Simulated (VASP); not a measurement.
# BeC2 (I4/mmm) in VASP: a series of runs

The runs below take BeC2 through relaxation of cell and atoms, single point, with PBEsol.

All numbers are computed with VASP 6.6.1; they aren't measurements. Logs are shortened: lines on timing, memory, paths and dates and some standing lists are left out, and cuts for length are marked.

### 1 The crystal as given

The structure is tetragonal, space group I4/mmm (No. 139). The conventional cell has a = 3.611 Å, b = 3.611 Å, c = 4.668 Å, α = 90.00°, β = 90.00°, γ = 90.00°. Around Be (site symmetry 4/mmm) lie 2 C at 1.71 Å. Around C (site symmetry 4mm) lie 1 C at 1.25 Å.

The cell comes from a database or a generator and needn't be the stable form of this composition.

### 2 Relaxation of cell and atoms, PBEsol, target pressure 41 GPa, at which the enthalpy is minimised

INCAR reads:

```
PREC = Accurate
ENCUT = 600
EDIFF = 1E-6
ISMEAR = 0
SIGMA = 0.01
LREAL = F
LASPH = T
NELM = 80
ALGO = Fast
ISIF = 3
LWAVE = F
LCHARG = F
GGA = PS
IBRION = 2
NSW = 80
EDIFFG = -0.001
PSTRESS = 410.0
```

KPOINTS reads:

```
regular mesh
0
Gamma
  10 10 10
```

POSCAR reads:

```
BeC2
1.0
   -1.8053396321      1.8053396321      2.3338137494
    1.8053396321     -1.8053396321      2.3338137494
    1.8053396321      1.8053396321     -2.3338137494
Be C
1 2
Direct
    0.0000000000      0.0000000000      0.0000000000
    0.6339862749      0.6339862749      0.0000000000
    0.3660137251      0.3660137251      0.0000000000
```

Potentials or basis: VASP PAW PBE potentials, release 64 (Be, C).

On the command line:

```sh
$ cat potpaw_PBE.64/Be/POTCAR potpaw_PBE.64/C/POTCAR > POTCAR
$ mpirun -np 1 vasp_std > vasp.out
```

OUTCAR:

```text
PREC = Accurate
   ENCUT = 600
   EDIFF = 1E-6
   ISMEAR = 0
   LREAL = F
   LASPH = T
   NELM = 80
   ISIF = 3
   GGA = PS
   IBRION = 2
   NSW = 80
   EDIFFG = -0.001
   PSTRESS = 410.0

 ion  position               nearest neighbor table
   1  0.000  0.000  0.000-   2 1.71   3 1.71
   2  0.634  0.634  0.000-   3 1.25   1 1.71
   3  0.366  0.366  0.000-   2 1.25   1 1.71

  LATTYP: Found a body centered tetragonal cell.
 ALAT       =     3.6106792642
 C/A-ratio  =     1.2927283642

  Lattice vectors:

 A1 = (  -1.8053396321,   1.8053396321,   2.3338137494)
 A2 = (   1.8053396321,  -1.8053396321,   2.3338137494)
 A3 = (   1.8053396321,   1.8053396321,  -2.3338137494)

Analysis of symmetry for initial positions (statically):
=====================================================================
 Subroutine PRICEL returns:
 Original cell was already a primitive cell.

 Routine SETGRP: Setting up the symmetry group for a
 body centered tetragonal supercell.

 Subroutine GETGRP returns: Found 16 space group operations
 (whereof 16 operations were pure point group operations)
 out of a pool of 16 trial point group operations.

The static configuration has the point symmetry D_4h.

Analysis of symmetry for dynamics (positions and initial velocities):
=====================================================================
 Subroutine PRICEL returns:
 Original cell was already a primitive cell.

 Routine SETGRP: Setting up the symmetry group for a
 body centered tetragonal supercell.

 Subroutine GETGRP returns: Found 16 space group operations
 (whereof 16 operations were pure point group operations)
 out of a pool of 16 trial point group operations.

The dynamic configuration has the point symmetry D_4h.

 Subroutine INISYM returns: Found 16 space group operations
 (whereof 16 operations are pure point group operations),
 and found     1 'primitive' translations

----------------------------------------------------------------------------------------

                                     Primitive cell

  volume of cell :      30.4259

  direct lattice vectors                    reciprocal lattice vectors
    -1.805339632  1.805339632  2.333813749     0.000000000  0.276956198  0.214241604
     1.805339632 -1.805339632  2.333813749     0.276956198  0.000000000  0.214241604
     1.805339632  1.805339632 -2.333813749     0.276956198  0.276956198  0.000000000

  length of vectors
     3.459073430  3.459073430  3.459073430     0.350148826  0.350148826  0.391675211

  position of ions in fractional coordinates (direct lattice)
     0.000000000  0.000000000  0.000000000
     0.633986275  0.633986275  0.000000000
     0.366013725  0.366013725  0.000000000

  ion indices of the primitive-cell ions
   primitive index   ion index
                 1           1
                 2           2
                 3           3

----------------------------------------------------------------------------------------

 KPOINTS: regular mesh

Automatic generation of k-mesh.
 Grid dimensions read from file:
 generate k-points for:   10   10   10

 Generating k-lattice:

  Cartesian coordinates                     Fractional coordinates (reciprocal lattice)
     0.000000000  0.027695620  0.021424160     0.100000000 -0.000000000  0.000000000
     0.027695620  0.000000000  0.021424160    -0.000000000  0.100000000  0.000000000
     0.027695620  0.027695620  0.000000000     0.000000000  0.000000000  0.100000000

  Length of vectors
     0.035014883  0.035014883  0.039167521

  Shift w.r.t. Gamma in fractional coordinates (k-lattice)
     0.000000000  0.000000000  0.000000000

 Subroutine IBZKPT returns following result:
 ===========================================

 Found    102 irreducible k-points:

 Following reciprocal coordinates:
            Coordinates               Weight
  0.000000  0.000000  0.000000      1.000000
  0.100000  0.000000  0.000000      8.000000
  0.200000  0.000000  0.000000      8.000000
  0.300000  0.000000 -0.000000      8.000000
  0.400000  0.000000 -0.000000      8.000000
  0.500000 -0.000000  0.000000      4.000000
[... 16 lines left out ...]
  0.300000  0.300000 -0.000000      8.000000
  0.400000  0.300000  0.000000     16.000000
 [... further k-points ...]
   k-points           NKPTS =    102   k-points in BZ     NKDIM =    102   number of bands    NBANDS=      9
   number of dos      NEDOS =    301   number of ions     NIONS =      3
   total plane-waves  NPLWV =  21952
   dimension x,y,z NGX =    28 NGY =   28 NGZ =   28
   dimension x,y,z NGXF=    56 NGYF=   56 NGZF=   56
   ions per type =               1   2
   NGX,Y,Z   is equivalent  to a cutoff of  13.46, 13.46, 13.46 a.u.
   NGXF,Y,Z  is equivalent  to a cutoff of  26.91, 26.91, 26.91 a.u.
 SYSTEM =  unknown system
   PREC   = accura    normal or accurate (medium, high low for compatibility)
   ISTART =      0    job   : 0-new  1-cont  2-samecut
   ICHARG =      2    charge: 1-file 2-atom 10-const
   ISPIN  =      1    spin polarized calculation?
   LNONCOLLINEAR =      F non collinear calculations
   LSORBIT =      F    spin-orbit coupling
   LASPH  =      T    aspherical Exc in radial PAW
   ENCUT  =  600.0 eV  44.10 Ry    6.64 a.u.   6.91  6.91  6.91*2*pi/ulx,y,z
   NELM   =     80;   NELMIN=  2; NELMDL= -5     # of ELM steps
   EDIFF  = 0.1E-05   stopping-criterion for ELM
   LREAL  =      F    real-space projection
   EDIFFG = -.1E-02   stopping-criterion for IOM
   NSW    =     80    number of steps for IOM
   IBRION =      2    ionic relax: 0-MD 1-quasi-New 2-CG
   NFREE  =      1    steps in history (QN), initial steepest desc. (CG)
   ISIF   =      3    stress and relaxation
   ISYM   =      2    0-nonsym 1-usesym 2-fastsym
   POTIM  = 0.5000    time-step for ionic-motion
   TEBEG  =    0.0;   TEEND  =   0.0 temperature during run
   PSTRESS=  410.0 pullay stress
   NELECT =      10.0000    total number of electrons
   NUPDOWN=      -1.0000    fix difference up-down
   EMIN   =  10.00;   EMAX   =-10.00  energy-range for DOS
   EFERMI =   0.00;   METHOD = LEGACY
   ISMEAR =     0;   SIGMA  =   0.01  broadening in eV -4-tet -1-fermi 0-gaus
   EFERMI_NEDOS =   21; number of points for ismear=-14 and -15
   IALGO  =     68    algorithm
   IMIX   =      4    mixing-type and parameters
     AMIX     =   0.40;   BMIX     =  1.00
     AMIX_MAG =   1.60;   BMIX_MAG =  1.00
  volume/ion in A,a.u.               =      10.14        68.44
  Fermi-wavevector in a.u.,A,eV,Ry     =   1.129779  2.134973 17.366484  1.276401
  Thomas-Fermi vector in A             =   2.266473
   LORBIT       =      0    0 simple, 1 ext, 2 COOP (PROOUT), +10 PAW based schemes
   GGA     = PS    functional components
   LHFCALC =     F    Hartree Fock is set to
   AEXX    =    0.0000 exact exchange contribution
   IVDW    =     0    specifies the selected vdW correction
   LEPSILON=     F    determine dielectric tensor
   LRPA    =     F    only Hartree local field effects (RPA)
 conjugate gradient relaxation of ions
 non-spin polarized calculation
 RMM-DIIS sequential band-by-band and
 Gauss-broadening in eV      SIGMA  =   0.01
  energy-cutoff  :      600.00
  volume of cell :       30.43
 maximum number of plane-waves:      1037
   NGX = 13   NGY = 13   NGZ = 13

--------------------------------------- Ionic step        1  -------------------------------------------

 number of electron      10.0000001 magnetization

 Free energy of the ion-electron system (eV)
  ---------------------------------------------------
  ext. energy  EPLUGINS =         0.00000000
  ---------------------------------------------------
  free energy    TOTEN  =       -20.59870725 eV

  energy without entropy =      -20.59870725  energy(sigma->0) =      -20.59870725

------------------------ aborting loop because EDIFF is reached ----------------------------------------

  FORCE on cell =-STRESS in cart. coord.  units (eV):
  Direction    XX          YY          ZZ          XY          YZ          ZX
  --------------------------------------------------------------------------------------
  -------------------------------------------------------------------------------------
  Total       -0.0163271     -0.0163271      0.1392102      0.0000000      0.0000000      0.0000000
  in kB       -0.8597591     -0.8597591      7.3305689      0.0000000      0.0000000      0.0000000
  external PRESSURE =    -408.1296498 kB  Pullay stress =     410.0000000 kB
[... 100 lines left out ...]
  energy  without entropy=      -20.0414484777  energy(sigma->0) =      -20.04144848

  enthalpy is  TOTEN    =       -13.5957506657 eV   P V=        6.4456978120

 E-fermi :  10.0439     XC(G=0): -12.8543

 val. band max:       10.0423573176   @ k =  -0.4000   0.5000   0.2000
 cond. band min:      10.0447284855   @ k =  -0.2000  -0.4000   0.2000
 fundamental gap:      0.0023711679
 Fermi energy:        10.0438935846

 k-point     1 :       0.0000    0.0000    0.0000
  band No.  band energies     occupation
      1     -10.1232      2.00000
      2       2.8395      2.00000
      3       8.2515      2.00000
      4       8.2515      2.00000
      5       9.2794      2.00000
      6      11.3326      0.00000
      7      11.3326      0.00000
      8      22.0904      0.00000
      9      22.0904      0.00000
[... 265 lines left out ...]
 k-point    24 :       0.4000    0.3000    0.0000
  band No.  band energies     occupation
      1      -6.0322      2.00000
      2      -0.6586      2.00000
      3       0.8708      2.00000
      4       3.6911      2.00000
      5       6.5245      2.00000
      6      11.9288      0.00000
      7      15.7294      0.00000
      8      19.0423      0.00000
      9      20.6678      0.00000

 [... further k-points ...]

[... ionic steps 4 to 20 ...]

--------------------------------------- Ionic step       21  -------------------------------------------

 number of electron      10.0000000 magnetization

------------------------ aborting loop because EDIFF is reached ----------------------------------------
[... 73 lines left out ...]
--------------------------------------- Ionic step       23  -------------------------------------------

 number of electron      10.0000000 magnetization

 Free energy of the ion-electron system (eV)
  ---------------------------------------------------
  ext. energy  EPLUGINS =         0.00000000
  ---------------------------------------------------
  free energy    TOTEN  =       -19.59600905 eV

  energy without entropy =      -19.59592099  energy(sigma->0) =      -19.59596502

 E-fermi :   8.2032     XC(G=0): -12.2608

 val. band max:        8.2008773535   @ k =  -0.4000   0.5000   0.2000
 cond. band min:       8.2801280266   @ k =  -0.3000   0.5000   0.2000
 fundamental gap:      0.0792506731
 Fermi energy:         8.2032187992

 k-point     1 :       0.0000    0.0000    0.0000
  band No.  band energies     occupation
      1     -10.4721      2.00000
      2       1.7943      2.00000
      3       6.4412      2.00000
      4       6.7945      2.00000
      5       6.7945      2.00000
      6       9.9790      0.00000
      7       9.9790      0.00000
      8      15.2640      0.00000
      9      18.6746      0.00000
[... 265 lines left out ...]
 k-point    24 :       0.4000    0.3000    0.0000
  band No.  band energies     occupation
      1      -7.1314      2.00000
      2      -1.3316      2.00000
      3       0.0859      2.00000
      4       2.6528      2.00000
      5       5.0654      2.00000
      6      10.6839      0.00000
      7      14.7487      0.00000
      8      16.9668      0.00000
      9      17.6379      0.00000

 [... further k-points ...]
[... 5 lines left out ...]
  --------------------------------------------------------------------------------------
  -------------------------------------------------------------------------------------
  Total        4.9907458      4.9907458      4.9886650      0.0000000     -0.0000000      0.0000000
  in kB      410.0897086    410.0897086    409.9187317      0.0000000     -0.0000000      0.0000000
  external PRESSURE =       0.0327163 kB  Pullay stress =     410.0000000 kB
[... 22 lines left out ...]
  energy  without entropy=      -19.5959209868  energy(sigma->0) =      -19.59596502

  enthalpy is  TOTEN    =       -14.6063549858 eV   P V=        4.9896540669

 reached required accuracy - stopping structural energy minimisation
```

Wall time 3.1 min (1 thread of Intel Xeon 6975P-C (Granite Rapids), shared host); peak memory 0.19 GiB.

What came out:

| Item | Value |
| --- | --- |
| Free energy | -19.5960 eV |
| Relaxed volume | 6.50 Å³/atom |
| Relaxed cell | a = 3.111 Å, b = 3.111 Å, c = 3.111 Å, α = 124.86°, β = 124.86°, γ = 81.77° |
| Space group after relaxing (to 0.05 Å) | I4/mmm (No. 139) |
| Energy change on relaxing (the enthalpy is what falls) | +334.2 meV/atom |
| Ionic steps | 23 |
| Pressure after relaxing | 41.0 GPa |
| Band gap on the k mesh | none (metal or under the smearing width) |

The path:
| step | energy change (eV) | largest force (eV/Å) | pressure (GPa) | volume (Å³) |
| --- | --- | --- | --- | --- |
| 1 | 0.0000 | 0.1199 | 0.19 | 30.43 |
| 2 | 2.7258 | 12.7209 | 120.95 | 20.41 |
| 3 | 0.5573 | 5.1880 | 40.30 | 25.19 |
| 4 | 1.0005 | 4.6647 | 43.75 | 22.13 |
| 5 | 0.7822 | 2.8338 | 41.57 | 22.86 |
| 6 | 0.7487 | 2.1982 | 41.13 | 21.87 |
| 7 | 0.8775 | 0.9761 | 41.89 | 20.37 |
| 8 | 1.6710 | 0.1177 | 59.14 | 17.38 |
| 9 | 1.2232 | 0.4074 | 49.71 | 18.72 |
| 10 | 1.1343 | 0.4971 | 47.47 | 19.06 |
| 11 | 1.1623 | 0.3968 | 48.14 | 18.95 |
| 12 | 1.0555 | 0.2697 | 44.19 | 19.31 |
| 13 | 0.9876 | 0.0325 | 41.18 | 19.56 |
| 14 | 0.9908 | 0.0176 | 41.32 | 19.55 |
| 15 | 0.9928 | 0.1993 | 40.50 | 19.54 |
| 16 | 0.9925 | 0.1699 | 40.62 | 19.54 |
| 17 | 0.9947 | 0.1004 | 40.70 | 19.53 |
| 18 | 0.9986 | 0.0072 | 40.83 | 19.51 |
| 19 | 0.9996 | 0.0057 | 40.86 | 19.51 |
| 20 | 1.0025 | 0.0030 | 40.98 | 19.50 |
| 21 | 1.0026 | 0.0027 | 40.99 | 19.50 |
| 22 | 1.0028 | 0.0035 | 41.03 | 19.50 |
| 23 | 1.0027 | 0.0007 | 41.00 | 19.50 |

Final structure:
```xyz
3
Lattice="-1.4397 1.4397 2.3516 1.4397 -1.4397 2.3516 1.4397 1.4397 -2.3516" Properties=species:S:1:pos:R:3 pbc="T T T"
Be    0.0000    0.0000    4.7032
C     0.0000    0.0000    2.9833
C     0.0000    0.0000    1.7200
```

Caveat: the cell is relaxed towards a set pressure, so the enthalpy falls and the energy may rise; the standard files for N, O and F lose accuracy on very short bonds; the volume moved by over 15 % at a fixed basis, so the end points are rough; the PAW data sets were made with another functional, which shifts forces and pressure a little.

(Continued in part 2 of 2.)
